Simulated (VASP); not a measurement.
# F₂: screened Coulomb integrals of an active space by constrained RPA, by functional

F₂, molecule in box, 2 atoms in the cell.

| Functional | Screened Coulomb integral, mean over all pairs of target states (eV) | Bare Coulomb integral, mean over all pairs (eV) | Time (s) |
|---|---|---|---|
| PBE | 13.74 | 17.41 | 54 |
| LDA | 13.79 | 17.49 | 47 |
| r2SCAN | 14.11 | 17.45 | 200 |
| PBE0 | 14.06 | 17.17 | 137 |

Limits: bands 6 and 7 have equal energies, and equal levels are mixed arbitrarily, so single integrals with them aren't fixed.

## Input of the first row

INCAR.step1:
```
ENCUT    = 490            # plane-wave cutoff, eV
PREC     = Accurate       # precision mode
ISMEAR   = -1             # smearing method
SIGMA    = 0.02           # smearing width, eV
LASPH    = T              # aspherical terms in the spheres
EDIFF    = 1E-7           # SCF threshold, eV
GGA      = PE             # functional
ALGO     = Normal         # electronic algorithm
NELM     = 150            # most SCF steps
LWAVE    = T              # write WAVECAR
LCHARG   = F              # write CHGCAR
```

INCAR.step2, as INCAR.step1 but for:
```
- NELM = 150
+ NELM = 40
+ NELMIN = 12
+ NBANDS = 283
+ LOPTICS = T
```

INCAR.step3:
```
ENCUT    = 490            # plane-wave cutoff, eV
PREC     = Accurate       # precision mode
ISMEAR   = -1             # smearing method
SIGMA    = 0.02           # smearing width, eV
LASPH    = T              # aspherical terms in the spheres
GGA      = PE             # functional
ALGO     = CRPA           # electronic algorithm
NBANDS   = 288            # bands
ENCUTGW  = 80             # cutoff of the response function
PRECFOCK = Fast         
LOCALIZED_BASIS= BLOCH        
LWAVE    = F              # write WAVECAR
LCHARG   = F              # write CHGCAR
NCRPA_BANDS= 6 7 8        
NTARGET_STATES= 6 7 8         
```

KPOINTS:
```
k-points
0
Gamma
  1 1 1
```

POSCAR:
```
F
1.0
   10.1700000000      0.0000000000      0.0000000000
    0.0000000000      9.4200000000      0.0000000000
    0.0000000000      0.0000000000      9.5900000000
F
2
Direct
    0.4425860400      0.5225477700      0.4692387900
    0.5574139600      0.4774522300      0.5307612100
```

Commands (each step's output is kept before the next begins):
```
cat potpaw_PBE.64/F_GW/POTCAR > POTCAR
cp INCAR.step1 INCAR
mpirun -np 8 vasp_std > vasp.out
cp INCAR.step2 INCAR
mpirun -np 8 vasp_std > vasp.out
cp INCAR.step3 INCAR
mpirun -np 8 vasp_std > vasp.out
```

Changes of the last row against the first:
```
(all steps)
+ LHFCALC = True
+ AEXX = 0.25
```

VASP 6.6.1 took 54 s on 8 cores (Intel Xeon Platinum 8488C (Sapphire Rapids)), a shared host.
